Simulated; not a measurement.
All numbers below come from DFT PBE, scalar-relativistic, plane waves, PAW. All cells share a 420 eV cutoff and Γ-centred k meshes spaced at most about 0.3 Å⁻¹ (about 0.25 or finer for metals, 2π included). No spin polarisation.

These are static total energies at zero pressure.

Compare these two cells of Al₂In₃Sb₂P, each relaxed at this level.

A.

Space group P-6m2 (No. 187). a = 4.556 Å, b = 4.556 Å, c = 13.903 Å, α = 90.00°, β = 90.00°, γ = 120.00°
```tsv
atom	site	symmetry	x	y	z
Al	2g	3m.	0.0000	0.0000	0.8249
In	2h	3m.	0.3333	0.6667	0.3847
In	1e	-6m2	0.6667	0.3333	0.0000
Sb	2i	3m.	0.6667	0.3333	0.7598
P	1a	-6m2	0.0000	0.0000	0.0000
```

B.

Space group C2/m (No. 12). a = 6.790 Å, b = 3.642 Å, c = 15.634 Å, α = 90.00°, β = 90.57°, γ = 90.00°
| atom | site | symmetry | x | y | z |
| --- | --- | --- | --- | --- | --- |
| Al | 4i | m | 0.8273 | 0.5000 | 0.9128 |
| In | 4i | m | 0.8197 | 0.5000 | 0.6468 |
| In | 2c | 2/m | 0.0000 | 0.0000 | 0.5000 |
| Sb | 4i | m | 0.8583 | 0.5000 | 0.2103 |
| P | 2a | 2/m | 0.0000 | 0.0000 | 0.0000 |

Task: Which would you expect to be lower, and how large is the difference?

Result: B is lower, by 82 meV/atom. A has space group P-6m2 (No. 187), 31.2 Å³/atom and no gap on its mesh; B has space group C2/m (No. 12), 24.2 Å³/atom and no gap. Counting P or Sb atoms around Al and In (for each partner element, those within 1.25 times its shortest distance or 1.15 times the sum of covalent radii, where it is the nearest in units of that sum or under 1.3; the shortest distance is added where it exceeds 1.18 times the sum of covalent radii; a slash parts the counts of unlike sites), A has Al 4, In 3/5 and B has Al 6, In 3/6 from 5.0 Å. The denser one is the lower, and pressure would at first widen the difference. In A, Al has 1 P at 2.43 Å and 3 Sb at 2.78 Å; In on a site of symmetry 3m is surrounded by 1 In at 3.21 Å and 3 Sb at 3.31 Å; Sb has 3 Al at 2.78 Å and 4 In at 3.31–3.34 Å; P has 2 Al at 2.43 Å and 3 In at 2.63 Å; 1 more site not described. In B, Al has 3 P at 2.55–2.62 Å and 3 Sb at 2.89–2.93 Å; In on a site of symmetry m has 3 Sb at 3.11–3.13 Å and 3 In at 3.14–3.18 Å; Sb is surrounded by 3 Al at 2.89–2.93 Å and 3 In at 3.11–3.13 Å; P is surrounded by 6 Al at 2.55–2.62 Å; 1 more site not described. Origin: A, invented; B, invented, then shaken at random and relaxed again. The lowest form computed isn't among them: it has space group P-4m2 (No. 115), 30.2 Å³/atom and lies 78 meV/atom below the best shown.

Spin–orbit coupling, which can matter for Sb, is left out. Cells relaxed within their symmetry can be saddle points. Some candidate types were left out of the draw beforehand, so a known form may be missing.
